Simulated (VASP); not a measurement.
# CoSi2 in VASP: a series of runs

Aim: see how the results for CoSi2 move with the level of theory and the settings. Levels: PBE, PBE+D3(BJ). Tasks: work function.

Everything below comes from runs of VASP 6.6.1. Logs are shortened: lines on timing, memory, paths and dates and some standing lists are left out, and cuts for length are marked.

## 1. Starting point

The cell holds a slab with vacuum, 6 atoms: a = 3.867 Å, b = 3.867 Å, c = 30.480 Å, α = 90.00°, β = 90.00°, γ = 120.00°.

The cell was built by a generator and needn't be a form met in nature.

## 2. Work function, PBE

The input, INCAR:

```
SYSTEM = CoSi2
ALGO = Normal
DIPOL = 0.5 0.5 0.500
EDIFF = 1E-7
ENCUT = 520
GGA = PE
IDIPOL = 3
ISIF = 2
ISMEAR = 1
KPAR = 2
LASPH = .True.
LCHARG = .True.
LDIPOL = .True.
LREAL = .False.
LVACPOTAV = .True.
LVHAR = .True.
LWAVE = .False.
NELM = 100
PREC = Accurate
SIGMA = 0.1
```

The input, KPOINTS:

```
k-points
0
Gamma
  10 10 1
  0 0 0
```

The input, POSCAR:

```
CoSi2                                   
1.0
    3.8668983000      0.0000000000      0.0000000000
   -1.9334491000      3.3488322000      0.0000000000
    0.0000000000      0.0000000000     30.4797357100
  Si              Co            
     4     2
Direct
     0.6666669999999968    0.3333330000000032    0.4291145275154664
     0.0000000000000000    0.0000000000000000    0.4748336436539997
     0.3333340000000007    0.6666659999999993    0.5251663563460003
     0.6666669999999968    0.3333330000000032    0.5708854724845336
     0.3333340000000007    0.6666659999999993    0.4498849619612548
     0.0000000000000000    0.0000000000000000    0.5501150380387452
```

Potentials or basis: VASP PAW PBE potentials, release 64 (Si, Co).

The run is started by

```console
$ cat potpaw_PBE.64/Si/POTCAR potpaw_PBE.64/Co/POTCAR > POTCAR
$ mpirun -np 2 vasp_std > vasp.out
```

OUTCAR:

```text
SYSTEM = CoSi2
   EDIFF = 1E-7
   ENCUT = 520
   GGA = PE
   ISIF = 2
   ISMEAR = 1
   LASPH = .True.
   LREAL = .False.
   NELM = 100
   PREC = Accurate

 ion  position               nearest neighbor table
   1  0.667  0.333  0.429-   5 2.32   5 2.32   5 2.32   2 2.63   2 2.63   2 2.63
   2  0.000  0.000  0.475-   6 2.29   5 2.36   5 2.36   5 2.36   1 2.63   1 2.63   1 2.63   3 2.71
                             3 2.71   3 2.71
   3  0.333  0.667  0.525-   5 2.29   6 2.36   6 2.36   6 2.36   4 2.63   4 2.63   4 2.63   2 2.71
                             2 2.71   2 2.71
   4  0.667  0.333  0.571-   6 2.32   6 2.32   6 2.32   3 2.63   3 2.63   3 2.63
   5  0.333  0.667  0.450-   3 2.29   1 2.32   1 2.32   1 2.32   2 2.36   2 2.36   2 2.36
   6  0.000  0.000  0.550-   2 2.29   4 2.32   4 2.32   4 2.32   3 2.36   3 2.36   3 2.36

  LATTYP: Found a hexagonal cell.
 ALAT       =     3.8668983000
 C/A-ratio  =     7.8822180842

  Lattice vectors:

 A1 = (   3.8668983000,   0.0000000000,   0.0000000000)
 A2 = (  -1.9334491000,   3.3488322000,   0.0000000000)
 A3 = (   0.0000000000,   0.0000000000,  30.4797357100)

Analysis of symmetry for initial positions (statically):
=====================================================================
 Subroutine PRICEL returns:
 Original cell was already a primitive cell.

 Routine SETGRP: Setting up the symmetry group for a
 hexagonal supercell.

 Subroutine GETGRP returns: Found 12 space group operations
 (whereof  6 operations were pure point group operations)
 out of a pool of 24 trial point group operations.

The static configuration has the point symmetry C_3v.
 The point group associated with its full space group is D_3d.

Analysis of symmetry for dynamics (positions and initial velocities):
=====================================================================
 Subroutine PRICEL returns:
 Original cell was already a primitive cell.

 Routine SETGRP: Setting up the symmetry group for a
 hexagonal supercell.

 Subroutine GETGRP returns: Found 12 space group operations
 (whereof  6 operations were pure point group operations)
 out of a pool of 24 trial point group operations.

The dynamic configuration has the point symmetry C_3v.
 The point group associated with its full space group is D_3d.

 Subroutine INISYM returns: Found 12 space group operations
 (whereof  6 operations are pure point group operations),
 and found     1 'primitive' translations

----------------------------------------------------------------------------------------

                                     Primitive cell

  volume of cell :     394.7002

[... 99 lines left out ...]
   EFERMI =   0.00;   METHOD = LEGACY
   ISMEAR =     1;   SIGMA  =   0.10  broadening in eV -4-tet -1-fermi 0-gaus
   EFERMI_NEDOS =   21; number of points for ismear=-14 and -15
   IALGO  =     38    algorithm
   IMIX   =      4    mixing-type and parameters
     AMIX     =   0.40;   BMIX     =  1.00
     AMIX_MAG =   1.60;   BMIX_MAG =  1.00
  volume/ion in A,a.u.               =      65.78       443.93
  Fermi-wavevector in a.u.,A,eV,Ry     =   0.723012  1.366294  7.112391  0.522746
  Thomas-Fermi vector in A             =   1.813120
   LORBIT       =      0    0 simple, 1 ext, 2 COOP (PROOUT), +10 PAW based schemes
   GGA     = PE    functional components
   LHFCALC =     F    Hartree Fock is set to
   AEXX    =    0.0000 exact exchange contribution
   IVDW    =     0    specifies the selected vdW correction
   LEPSILON=     F    determine dielectric tensor
   LRPA    =     F    only Hartree local field effects (RPA)
 non-spin polarized calculation
 Methfessel and Paxton  Order N= 1 SIGMA  =   0.10
  energy-cutoff  :      520.00
  volume of cell :      394.70
 maximum number of plane-waves:     10681
 NGX is ok and might be reduce to    30
   NGX = 15   NGY = 15   NGZ =113

 dipolmoment           0.000000      0.000000     -0.000000 electrons x Angstroem

 number of electron      33.9999992 magnetization

 dipolmoment           0.000000      0.000000      0.000000 electrons x Angstroem

 Free energy of the ion-electron system (eV)
  ---------------------------------------------------
  ext. energy  EPLUGINS =         0.00000000
  ---------------------------------------------------
  free energy    TOTEN  =       -36.30477712 eV

  energy without entropy =      -36.30299859  energy(sigma->0) =      -36.30418428

 E-fermi :  -2.1478     XC(G=0):  -2.9273

 val. band max:       -2.1921648063   @ k =   0.1000   0.1000   0.0000
 cond. band min:      -2.1126070324   @ k =   0.3000   0.2000   0.0000
 fundamental gap:      0.0795577739
 Fermi energy:        -2.1477503451

 k-point     1 :       0.0000    0.0000    0.0000
  band No.  band energies     occupation
      1     -14.4454      2.00000
      2     -12.4472      2.00000
      3      -8.8493      2.00000
      4      -5.8908      2.00000
      5      -5.8908      2.00000
      6      -5.6593      2.00000
[... 325 lines left out ...]
     20      -0.8965     -0.00000
     21       1.5559      0.00000

------------------------ aborting loop because EDIFF is reached ----------------------------------------

 vacuum level on the upper side and lower side of the slab       (xc-potential included)        -0.110        -0.110

  FORCE on cell =-STRESS in cart. coord.  units (eV):
  Direction    XX          YY          ZZ          XY          YZ          ZX
  --------------------------------------------------------------------------------------
  -------------------------------------------------------------------------------------
  Total       -4.3019336     -4.3019337      0.0258308     -0.0000001      0.0000000     -0.0000000
  in kB      -17.4625215    -17.4625219      0.1048529     -0.0000003      0.0000000     -0.0000000
  external PRESSURE =     -11.6067302 kB  Pullay stress =       0.0000000 kB

 VOLUME and BASIS-vectors are now :
 -----------------------------------------------------------------------------
  energy-cutoff  :      520.00
  volume of cell :      394.70
      direct lattice vectors                 reciprocal lattice vectors
     3.866898300  0.000000000  0.000000000     0.258605198  0.149305775  0.000000000
    -1.933449100  3.348832200  0.000000000     0.000000000  0.298611558  0.000000000
     0.000000000  0.000000000 30.479735710     0.000000000  0.000000000  0.032808683

 POSITION                                       TOTAL-FORCE (eV/Angst)
 -----------------------------------------------------------------------------------
      1.93345      1.11628     13.07930        -0.000000      0.000000      0.002652
      0.00000      0.00000     14.47280        -0.000000      0.000000     -0.011093
      0.00000      2.23255     16.00693         0.000000      0.000000      0.011093
      1.93345      1.11628     17.40044        -0.000000     -0.000000     -0.002652
      0.00000      2.23255     13.71237         0.000000      0.000000     -0.010219
      0.00000      0.00000     16.76736         0.000000     -0.000000      0.010219
 -----------------------------------------------------------------------------------
    total drift:                               -0.000087      0.000050      0.000483

  FREE ENERGIE OF THE ION-ELECTRON SYSTEM (eV)
  ---------------------------------------------------
  free  energy   TOTEN  =       -36.3047771183 eV

  energy  without entropy=      -36.3029985919  energy(sigma->0) =      -36.30418428

 vacuum level on the upper side and lower side of the slab         2.968         2.968
```

OSZICAR:

```text
N       E                     dE             d eps       ncg     rms          rms(c)
DAV:   1     0.220827770511E+03    0.22083E+03   -0.11727E+04   588   0.121E+03
DAV:   2    -0.207033633142E+02   -0.24153E+03   -0.23437E+03   722   0.296E+02
DAV:   3    -0.389570753988E+02   -0.18254E+02   -0.17936E+02   681   0.102E+02
[... 19 lines left out ...]
DAV:  23    -0.363047747007E+02   -0.80072E-05   -0.25204E-07   505   0.232E-03    0.445E-04
DAV:  24    -0.363047759921E+02   -0.12915E-05   -0.17216E-08   419   0.938E-04    0.374E-04
DAV:  25    -0.363047768039E+02   -0.81178E-06   -0.96365E-09   354   0.691E-04    0.160E-04
DAV:  26    -0.363047770556E+02   -0.25169E-06   -0.40439E-09   339   0.600E-04    0.388E-05
DAV:  27    -0.363047771183E+02   -0.62654E-07   -0.15163E-09   304   0.413E-04
   1 F= -.36304777E+02 E0= -.36304184E+02  d E =-.177853E-02
```

stdout:

```text
POSCAR found type information on POSCAR SiCo
 POSCAR found :  2 types and       6 ions
 scaLAPACK will be used
 LDA part: xc-table for (Slater+PW92), standard interpolation
 POSCAR, INCAR and KPOINTS ok, starting setup
 FFT: planning ... GRIDC
 FFT: planning ... GRID_SOFT
 FFT: planning ... GRID
 WAVECAR not read
 entering main loop
```

It took 1.7 min on 2 MPI ranks of AMD EPYC 9R14 (Zen 4), shared host; peak memory 0.52 GiB.

Results:

```yaml
Free_energy: -36.3048 eV
Largest_force: 0.011 eV/Å
Band_gap_on_the_k_mesh: none (metal or under the smearing width)
Work_function_of_the_upper_face: 5.12 eV
Work_function_of_the_lower_face: 5.12 eV
```

Forces on the atoms (eV/Å):
```
Si   0.000  0.000  0.003
Si   0.000  0.000 -0.011
Si   0.000  0.000  0.011
Si   0.000  0.000 -0.003
Co   0.000  0.000 -0.010
Co   0.000  0.000  0.010
```

Levels at points of the mesh, in eV from the Fermi level:
```tsv
k point	band 14	band 15	band 16	band 17	band 18	band 19	band 20	band 21
(0.00, 0.00, 0.00)	-0.89	0.76	0.76	1.96	2.35	2.42	2.51	2.51
(0.50, 0.00, 0.00)	-1.36	-1.26	-1.05	-0.79	-0.11	1.16	1.70	2.34
```

Spin polarisation is off, so any magnetic state and its effect on volume and gap are missing.

## 3. Work function, PBE+D3(BJ)

Edit INCAR of step 2 so:

```diff
@@ -9,2 +9,3 @@
 ISMEAR = 1
+IVDW = 12
 KPAR = 2
```

KPOINTS is that of step 2.

POSCAR is that of step 2.

Potentials or basis: VASP PAW PBE potentials, release 64 (Si, Co).

The run is started by

```console
$ cat potpaw_PBE.64/Si/POTCAR potpaw_PBE.64/Co/POTCAR > POTCAR
$ mpirun -np 2 vasp_std > vasp.out
```

OUTCAR:

```text
SYSTEM = CoSi2
   EDIFF = 1E-7
   ENCUT = 520
   GGA = PE
   ISIF = 2
   ISMEAR = 1
   IVDW = 12
   LASPH = .True.
   LREAL = .False.
   NELM = 100
   PREC = Accurate
 IVDW          = 12

 ion  position               nearest neighbor table
   1  0.667  0.333  0.429-   5 2.32   5 2.32   5 2.32   2 2.63   2 2.63   2 2.63
   2  0.000  0.000  0.475-   6 2.29   5 2.36   5 2.36   5 2.36   1 2.63   1 2.63   1 2.63   3 2.71
                             3 2.71   3 2.71
   3  0.333  0.667  0.525-   5 2.29   6 2.36   6 2.36   6 2.36   4 2.63   4 2.63   4 2.63   2 2.71
                             2 2.71   2 2.71
   4  0.667  0.333  0.571-   6 2.32   6 2.32   6 2.32   3 2.63   3 2.63   3 2.63
[... 547 lines left out ...]
  Total      -6.09460    -6.09460    -0.82057    -0.00000     0.00000    -0.00000
  in kB     -24.73938   -24.73938    -3.33087    -0.00000     0.00000    -0.00000
  external pressure =      -17.60 kB  Pullay stress =        0.00 kB

 VOLUME and BASIS-vectors are now :
 -----------------------------------------------------------------------------
  energy-cutoff  :      520.00
  volume of cell :      394.70
      direct lattice vectors                 reciprocal lattice vectors
     3.866898300  0.000000000  0.000000000     0.258605198  0.149305775  0.000000000
    -1.933449100  3.348832200  0.000000000     0.000000000  0.298611558  0.000000000
     0.000000000  0.000000000 30.479735710     0.000000000  0.000000000  0.032808683

 POSITION                                       TOTAL-FORCE (eV/Angst)
 -----------------------------------------------------------------------------------
      1.93345      1.11628     13.07930         0.000000     -0.000000      0.118091
      0.00000      0.00000     14.47280        -0.000000     -0.000000      0.047997
      0.00000      2.23255     16.00693         0.000000      0.000000     -0.047997
      1.93345      1.11628     17.40044        -0.000000      0.000000     -0.118091
      0.00000      2.23255     13.71237        -0.000000     -0.000000      0.073300
      0.00000      0.00000     16.76736         0.000000      0.000000     -0.073300
 -----------------------------------------------------------------------------------
    total drift:                               -0.000087      0.000050      0.000483

  FREE ENERGIE OF THE ION-ELECTRON SYSTEM (eV)
  ---------------------------------------------------
  free  energy   TOTEN  =       -38.0072053006 eV

  energy  without entropy=      -38.0054267743  energy(sigma->0) =      -38.00661246

 vacuum level on the upper side and lower side of the slab         2.968         2.968
```

OSZICAR:

```text
N       E                     dE             d eps       ncg     rms          rms(c)
DAV:   1     0.220827770511E+03    0.22083E+03   -0.11727E+04   588   0.121E+03
DAV:   2    -0.207033633142E+02   -0.24153E+03   -0.23437E+03   722   0.296E+02
DAV:   3    -0.389570753988E+02   -0.18254E+02   -0.17936E+02   681   0.102E+02
[... 19 lines left out ...]
DAV:  23    -0.363047747007E+02   -0.80072E-05   -0.25204E-07   505   0.232E-03    0.445E-04
DAV:  24    -0.363047759921E+02   -0.12915E-05   -0.17216E-08   419   0.938E-04    0.374E-04
DAV:  25    -0.363047768039E+02   -0.81178E-06   -0.96365E-09   354   0.691E-04    0.160E-04
DAV:  26    -0.363047770556E+02   -0.25169E-06   -0.40439E-09   339   0.600E-04    0.388E-05
DAV:  27    -0.363047771183E+02   -0.62654E-07   -0.15163E-09   304   0.413E-04
   1 F= -.38007205E+02 E0= -.38006612E+02  d E =-.177853E-02
```

It took 99 s on 2 MPI ranks of AMD EPYC 9R14 (Zen 4), shared host; peak memory 0.52 GiB.

What came out:

| Item | Value |
| --- | --- |
| Free energy | -38.0072 eV |
| Largest force | 0.118 eV/Å |
| Band gap on the k mesh | none (metal or under the smearing width) |
| Dispersion energy per atom | -0.284 eV |
| Work function of the upper face | 5.12 eV |
| Work function of the lower face | 5.12 eV |

Forces on the atoms (eV/Å):
```
Si   0.000  0.000  0.118
Si   0.000  0.000  0.048
Si   0.000  0.000 -0.048
Si   0.000  0.000 -0.118
Co   0.000  0.000  0.073
Co   0.000  0.000 -0.073
```

Levels at points of the mesh, in eV from the Fermi level:
```tsv
k point	band 14	band 15	band 16	band 17	band 18	band 19	band 20	band 21
(0.00, 0.00, 0.00)	-0.89	0.76	0.76	1.96	2.35	2.42	2.51	2.51
(0.50, 0.00, 0.00)	-1.36	-1.26	-1.05	-0.79	-0.11	1.16	1.70	2.34
```

(Continued in part 2 of 2.)
